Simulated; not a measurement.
All numbers below come from DFT PBE, scalar-relativistic, plane waves, PAW, and for the lanthanide a 4f-in-core norm-conserving potential. All cells share a 690 eV cutoff and Γ-centred k meshes spaced about 0.3 Å⁻¹ or finer (0.25 for metals, 2π included). No spin polarisation in the final relaxations.

These are static total energies at zero pressure. All come from trial cells, and lower structures may exist.

Question: Which of these relaxed structures of Tm2Te3 is the lowest in energy?
A.

Space group R32:H (No. 155). a = 7.346 Å, b = 7.346 Å, c = 11.345 Å, α = 90.00°, β = 90.00°, γ = 120.00°
| atom | site | symmetry | x | y | z |
| --- | --- | --- | --- | --- | --- |
| Tm | 6c | 3. | 0.3333 | 0.6667 | 0.9831 |
| Te | 9e | .2 | 0.3333 | 0.3596 | 0.1667 |

B.

Space group R-3m:H (No. 166). a = 4.328 Å, b = 4.328 Å, c = 33.034 Å, α = 90.00°, β = 90.00°, γ = 120.00°
| atom | site | symmetry | x | y | z |
| --- | --- | --- | --- | --- | --- |
| Tm | 6c | 3m | 0.6667 | 0.3333 | 0.9397 |
| Te | 6c | 3m | 0.3333 | 0.6667 | 0.8924 |
| Te | 3a | -3m | 0.0000 | 0.0000 | 0.0000 |

Answer: B. It has the tetradymite type, space group R-3m (No. 166); the next, A, with space group R32 (No. 155), lies 139 meV/atom higher. Counting Te atoms around Tm (those within 1.25 times the shortest such distance or 1.15 times the sum of covalent radii, 1.27 where that leaves under three), the lowest and the next both have Tm 6.

Weakly bound directions are ill-defined at this level, which has no dispersion term (R-3m), and this can change margins and order among such cells. Spin–orbit coupling, which can matter for Te, is left out. Cells relaxed within their symmetry can be saddle points. Some types were kept out of the candidates beforehand, so the set may lack a known form.

The lanthanide is trivalent by construction, without f bands, f moments or other valences.

Cost: 4 of the runs behind this (PBE cell relaxation; inputs of 5 atoms) took 56 s to 3.2 min of wall time each, on one thread of Arm Neoverse V2. Launch command: `dft run input.yaml --threads 1 --pin off --max-ram 2816MiB --backend cpu --events-out ev --progress --plain --runs-dir out`. The hosts were shared with other jobs. The program was a development build.
